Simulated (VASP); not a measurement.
# Al₂Pt: molecular dynamics at constant energy

Al₂Pt, Fm-3m (no. 225), 12 atoms in the cell. LDA, molecular dynamics; PAW potentials Pt, Al (LDA set).

Ensemble: NVE; Starting temperature (K): 1000.

## Input

INCAR:
```
  ALGO = Fast
  ANDERSEN_PROB = 0.0
  EDIFF = 1E-7
  ENCUT = 240
  GGA = CA
  IBRION = 0
  ISIF = 2
  ISMEAR = -1
  ISYM = 0
  KPAR = 4
  LASPH = T
  LCHARG = F
  LREAL = Auto
  LWAVE = F
  MDALGO = 1
  NELM = 60
  NELMIN = 4
  NSW = 80
  POTIM = 1.0
  PREC = Normal
  RANDOM_SEED = 472014 0 0
  SIGMA = 0.05
  TEBEG = 1000
```

KPOINTS:
```
Automatic mesh
0
Monkhorst-Pack
  4 4 4
  0 0 0
```

POSCAR:
```
Al2Pt
1.0
    5.9100000000      0.0000000000      0.0000000000
    0.0000000000      5.9100000000      0.0000000000
    0.0000000000      0.0000000000      5.9100000000
Pt Al
4 8
Direct
    0.0000000000      0.0000000000      0.0000000000
    0.0000000000      0.5000000000      0.5000000000
    0.5000000000      0.0000000000      0.5000000000
    0.5000000000      0.5000000000      0.0000000000
    0.2500000000      0.2500000000      0.7500000000
    0.2500000000      0.7500000000      0.7500000000
    0.2500000000      0.7500000000      0.2500000000
    0.2500000000      0.2500000000      0.2500000000
    0.7500000000      0.2500000000      0.2500000000
    0.7500000000      0.7500000000      0.2500000000
    0.7500000000      0.7500000000      0.7500000000
    0.7500000000      0.2500000000      0.7500000000
```

Commands:
```
cat potpaw_LDA.64/Pt/POTCAR potpaw_LDA.64/Al/POTCAR > POTCAR
mpirun -np 4 vasp_std > vasp.out
```

## Result

- Spread of the conserved energy (meV/atom): 0.07
- Rise of the mean potential energy above the start (meV/atom): 58.8
- Mean temperature (K): 504
- Electronic steps per ionic step after the first: 4.1

Course of the run:

| Time (fs) | Temperature (K) | Potential energy less the first (meV/atom) | Conserved energy less the first (meV/atom) |
|---|---|---|---|
| 1 | 1000 | 0.0 | 0.00 |
| 7 | 918 | 9.7 | 0.01 |
| 13 | 716 | 33.7 | 0.03 |
| 19 | 482 | 61.5 | 0.05 |
| 25 | 300 | 83.0 | 0.06 |
| 31 | 228 | 91.6 | 0.06 |
| 37 | 268 | 86.8 | 0.05 |
| 44 | 393 | 72.0 | 0.03 |
| 50 | 497 | 59.6 | 0.02 |
| 56 | 550 | 53.4 | 0.02 |
| 62 | 541 | 54.4 | 0.02 |
| 68 | 495 | 59.8 | 0.03 |
| 74 | 448 | 65.4 | 0.03 |
| 80 | 422 | 68.5 | 0.03 |

The mean temperature lies below the starting 1000 K, since the atoms start on their sites and part of their kinetic energy turns into potential energy.

REPORT:
```
MDALGO =   1
         ANDERSEN_PROB =  0.00000000
               SCALING =       0
                 CNEXP =     9.000   14.000
           RANDOM_SEED =            472014                0                0

   original number of atomic DOF:         33
   number of independent constraints:      0
   number of active DOF:                  33

========================================
         MD step No.       1
========================================

  Atomic velocities initialized by STEP_tb

  >Energies
                    E_tot             E_pot             E_kin               EPS                ES
   e_b>   -0.72813259E+02   -0.74235128E+02    0.14218686E+01    0.00000000E+00    0.00000000E+00

  >Temperature
               T_sim     T_inst
   tmprt>   1000.000   1000.000

  >Thermostat, num. of collisions:                0

           RANDOM_SEED =            472014              144                0

[... steps left out ...]

========================================
         MD step No.      80
========================================

  >Energies
                    E_tot             E_pot             E_kin               EPS                ES
   e_b>   -0.72812864E+02   -0.73413330E+02    0.60046602E+00    0.00000000E+00    0.00000000E+00

  >Temperature
               T_sim     T_inst
   tmprt>   1000.000    422.308

  >Thermostat, num. of collisions:                0

           RANDOM_SEED =            472014             5832                0
```

OSZICAR:
```
N       E                     dE             d eps       ncg     rms          rms(c)
DAV:   1     0.138969004761E+03    0.13897E+03   -0.17002E+04  2520   0.749E+02
DAV:   2    -0.688243766273E+02   -0.20779E+03   -0.19545E+03  3161   0.170E+02
DAV:   3    -0.766338997483E+02   -0.78095E+01   -0.76688E+01  2944   0.331E+01
DAV:   4    -0.767432373464E+02   -0.10934E+00   -0.10925E+00  2898   0.439E+00
DAV:   5    -0.767457863454E+02   -0.25490E-02   -0.25478E-02  2910   0.622E-01    0.170E+01
RMM:   6    -0.746614635593E+02    0.20843E+01   -0.11367E+01  2496   0.145E+01    0.464E+00
RMM:   7    -0.743581385285E+02    0.30333E+00   -0.79558E-01  2496   0.323E+00    0.277E+00
RMM:   8    -0.742329523428E+02    0.12519E+00   -0.29823E-01  2496   0.191E+00    0.573E-01
RMM:   9    -0.742344562704E+02   -0.15039E-02   -0.71697E-02  2534   0.850E-01    0.444E-01
RMM:  10    -0.742351722062E+02   -0.71594E-03   -0.99740E-03  2597   0.339E-01    0.389E-01
RMM:  11    -0.742356462166E+02   -0.47401E-03   -0.19713E-03  2549   0.167E-01    0.188E-01
RMM:  12    -0.742351063774E+02    0.53984E-03   -0.14804E-03  2496   0.123E-01    0.272E-02
[... left out ...]
     77 T=   432. E= -.72812856E+02 F= -.73426972E+02 E0= -.73405070E+02  EK= 0.61412E+00 SP= 0.00E+00 SK= 0.00E+00
     79 T=   425. E= -.72812858E+02 F= -.73416846E+02 E0= -.73394714E+02  EK= 0.60399E+00 SP= 0.00E+00 SK= 0.00E+00
[... last step whole ...]
       N       E                     dE             d eps       ncg     rms          rms(c)
DAV:   1    -0.734133304483E+02    0.35158E-02   -0.41112E-04  2773   0.229E-01    0.912E-04
RMM:   2    -0.734133300173E+02    0.43097E-06   -0.14261E-06  2156   0.459E-03    0.281E-04
RMM:   3    -0.734133300415E+02   -0.24164E-07   -0.25792E-07  1533   0.169E-03    0.180E-04
RMM:   4    -0.734133300468E+02   -0.52851E-08   -0.52812E-08  1119   0.750E-04
     80 T=   422. E= -.72812864E+02 F= -.73413330E+02 E0= -.73391159E+02  EK= 0.60047E+00 SP= 0.00E+00 SK= 0.00E+00
```

Limits: 80 fs of 12 atoms are too short for converged averages; so short a run can't show a slow drift of the energy; NELMIN = 4 forces that many electronic steps, so a loose EDIFF looks better here than it is.

VASP 6.6.1 took 140 s on 4 cores (Intel Xeon 6975P-C (Granite Rapids)), a shared host.
